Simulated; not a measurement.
All numbers below come from DFT PBE, scalar-relativistic, plane waves, PAW. Several structures of Cd3TePb4 were relaxed, and the powder pattern of one of them was computed from 10° to 70° in 2θ (λ = 1.5406 Å; lines under 1 % are left out).

Cu Kα1 powder pattern (kinematic, no thermal factors).
2θ (°) (relative intensity): 15.72 (2), 17.72 (3), 24.24 (2), 26.14 (16), 27.00 (2), 28.23 (6), 29.81 (25), 31.76 (100), 32.91 (6), 33.17 (24), 35.88 (11), 37.85 (8), 38.16 (6), 39.69 (5), 40.71 (8), 41.08 (15), 41.52 (4), 41.87 (3), 44.10 (2), 44.93 (1), 45.06 (2), 47.31 (2), 48.46 (2), 49.66 (6), 51.44 (7), 53.38 (3), 53.78 (10), 54.14 (5), 55.12 (6), 55.66 (4), 56.30 (4), 57.08 (5), 57.83 (5), 58.37 (10), 58.44 (5), 59.23 (5), 59.99 (3), 60.10 (6), 61.74 (5), 61.91 (3), 63.66 (1), 64.31 (1), 65.36 (2), 66.08 (2), 66.35 (4), 67.54 (2), 67.74 (2), 69.02 (8), 69.47 (1), 69.58 (1), 69.60 (5), 69.62 (1)

Question: Which structure gives it?
A.

Space group Fmm2 (No. 42). a = 8.783 Å, b = 10.004 Å, c = 10.795 Å, α = 90.00°, β = 90.00°, γ = 90.00°
```json
{"atom": "Cd", "site": "4a", "symmetry": "mm2", "x": "0.0000", "y": "0.0000", "z": "0.5136"}
{"atom": "Cd", "site": "8d", "symmetry": ".m.", "x": "0.2098", "y": "0.0000", "z": "0.7309"}
{"atom": "Te", "site": "4a", "symmetry": "mm2", "x": "0.0000", "y": "0.0000", "z": "0.9529"}
{"atom": "Pb", "site": "8b", "symmetry": "..2", "x": "0.2500", "y": "0.2500", "z": "0.5159"}
{"atom": "Pb", "site": "8c", "symmetry": "m..", "x": "0.5000", "y": "0.1819", "z": "0.7703"}
```

B.

Space group P6/mmm (No. 191). a = 6.147 Å, b = 6.147 Å, c = 8.617 Å, α = 90.00°, β = 90.00°, γ = 120.00°
```
atom  site  symmetry       x       y       z
  Cd    3g       mmm  0.5000  0.0000  0.5000
  Te    1b     6/mmm  0.0000  0.0000  0.5000
  Pb    4h       3m. 0.3333  0.6667  0.8126
```

C.

Space group Im-3m (No. 229). a = 7.778 Å, b = 7.778 Å, c = 7.778 Å, α = 90.00°, β = 90.00°, γ = 90.00°
```tsv
atom	site	symmetry	x	y	z
Cd	6b	4/mm.m	0.5000	0.0000	0.0000
Te	2a	m-3m	0.0000	0.0000	0.0000
Pb	8c	.-3m	0.2500	0.2500	0.2500
```

D.

Space group Pm-3m (No. 221). a = 6.327 Å, b = 6.327 Å, c = 6.327 Å, α = 90.00°, β = 90.00°, γ = 90.00°
| atom | site | symmetry | x | y | z |
| --- | --- | --- | --- | --- | --- |
| Cd | 3d | 4/mm.m | 0.0000 | 0.0000 | 0.5000 |
| Te | 1b | m-3m | 0.5000 | 0.5000 | 0.5000 |
| Pb | 1a | m-3m | 0.0000 | 0.0000 | 0.0000 |
| Pb | 3c | 4/mm.m | 0.5000 | 0.5000 | 0.0000 |

Answer: A. Its strongest line, at 2θ = 31.76°, has d = λ/(2 sin θ) = 2.815 Å and is the (2 2 2) reflection of the conventional Fmm2 cell with a = 8.783 Å, b = 10.004 Å, c = 10.795 Å. The others have their strongest lines at 29.0° (B); 32.5° (C); 28.2° (D).

The cells needn't be stable.
